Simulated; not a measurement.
# 4 guesses for SmO5 and where they end

All numbers below come from DFT PBE, scalar-relativistic, plane waves, PAW, and for the lanthanide a 4f-in-core norm-conserving potential. All cells share a 690 eV cutoff and Γ-centred k meshes spaced at most about 0.3 Å⁻¹ (about 0.25 or finer for metals, 2π included). No spin polarisation in the final relaxations.

Each guess was relaxed in cell and atoms at zero pressure, within the symmetry of its start. Temperature and zero-point effects are left out. Coordination counts O atoms around Sm (those within 1.25 times the shortest such distance or 1.15 times the sum of covalent radii, 1.27 where that leaves under three; a plus sign parts nearer from farther groups).

```json
{"guess": "1", "made from": "random cell", "start group": "P4/mmm", "V start (Å³/atom)": "13.8", "end group": "?", "V end (Å³/atom)": "?", "coordination at the end": "?", "gap on mesh (eV)": "?", "E over the lowest end (meV/atom)": "?"}
{"guess": "2", "made from": "MgHg5 type", "start group": "P-6m2", "V start (Å³/atom)": "12.5", "end group": "P-6m2", "V end (Å³/atom)": "13.9", "coordination at the end": "Sm 8", "gap on mesh (eV)": "0", "E over the lowest end (meV/atom)": "605"}
{"guess": "3", "made from": "DyRh5 type", "start group": "P6/mmm", "V start (Å³/atom)": "12.8", "end group": "P6/mmm", "V end (Å³/atom)": "12.8", "coordination at the end": "Sm 6", "gap on mesh (eV)": "0", "E over the lowest end (meV/atom)": "894"}
{"guess": "4", "made from": "random cell", "start group": "P6mm", "V start (Å³/atom)": "13.6", "end group": "P6/mmm", "V end (Å³/atom)": "12.8", "coordination at the end": "Sm 2+12", "gap on mesh (eV)": "0", "E over the lowest end (meV/atom)": "0"}
```

Guess 1 as it starts:

```cif
data_structure
_symmetry_space_group_name_H-M 'P4/mmm'
_symmetry_Int_Tables_number 123
_cell_length_a 4.1988
_cell_length_b 4.1988
_cell_length_c 4.6896
_cell_angle_alpha 90.000
_cell_angle_beta 90.000
_cell_angle_gamma 90.000
_cell_volume 82.68
loop_
_atom_site_label
_atom_site_type_symbol
_atom_site_symmetry_multiplicity
_atom_site_Wyckoff_symbol
_atom_site_fract_x
_atom_site_fract_y
_atom_site_fract_z
_atom_site_occupancy
Sm1 Sm 1 d 0.50000 0.50000 0.50000 1
O1 O 4 o 0.87521 0.50000 0.50000 1
O2 O 1 a 0.00000 0.00000 0.00000 1
```

**Question.** Predict the end of this guess and its energy over the lowest end.

**Answer.** It ends in space group P4/mmm (No. 123), with a = 5.633 Å, c = 6.188 Å, 32.7 Å³/atom and no gap. It lies 0.86 eV/atom over the lowest end, above guess 2 and below guess 3. Counting O atoms around Sm, this end has Sm 4 and the lowest (guess 4) has Sm 2+12. This end and the lowest (guess 4) both hold O–O pairs.

```
CELL_PARAMETERS angstrom
5.63332 0.00000 0.00000
0.00000 5.63332 0.00000
0.00000 0.00000 6.18824
ATOMIC_POSITIONS crystal
Sm 0.50000 0.50000 0.50000
O 0.88474 0.50000 0.50000
O 0.11526 0.50000 0.50000
O 0.50000 0.88474 0.50000
O 0.50000 0.11526 0.50000
O 0.00000 0.00000 0.00000
```

The zero of energy is the elements' standard structures at the same level (O₂ as a molecule); no fitted shifts are applied.

**Question.** Is the lowest end bound against the elements?

**Answer.** Yes: its formation energy is −0.99 eV/atom. It lies below the elements, which doesn't yet make it stable against other compounds or structures.

No dispersion correction is applied, so the spacing and binding between layers, chains or molecules are poorly described (P4/mmm, P6/mmm at 12.8 Å³/atom), and this can change margins and order among such cells. In P6/mmm at 12.8 Å³/atom, P-6m2, P4/mmm an odd number of valence electrons (the lanthanide is held trivalent, its 4f shell in the core) allows no gap without spin; another valence of the lanthanide, a larger cell or a magnetic state could open one. O stands nearly free of neighbours here, and without spin polarisation the energy of such atoms comes out too high. A magnetic state wasn't ruled out in cells without spin, among them P6/mmm at 12.8 Å³/atom, P-6m2, P4/mmm. Cells relaxed within their symmetry can be saddle points. A lower structure may well exist outside this small set. Some types were kept out of the candidates beforehand, so the set may lack a known form.

The lanthanide is trivalent by construction, without f bands, f moments or other valences. The reference runs of the other elements, and any phases without the lanthanide, used 420 eV, which shifts energies against them by under 10 meV/atom. The lanthanide's reference is the lowest of its hcp, dhcp and fcc cells.

Timing: 4 of the runs behind this (PBE cell relaxation; inputs of 6 atoms) took 76 s to 5.7 min of wall time each, on one thread of Arm Neoverse V1. Launch command: `dft run input.yaml --threads 1 --pin off --max-ram 2560MiB --backend cpu --events-out ev --progress --plain --runs-dir out`. The hosts were shared with other jobs. The program was a development build.
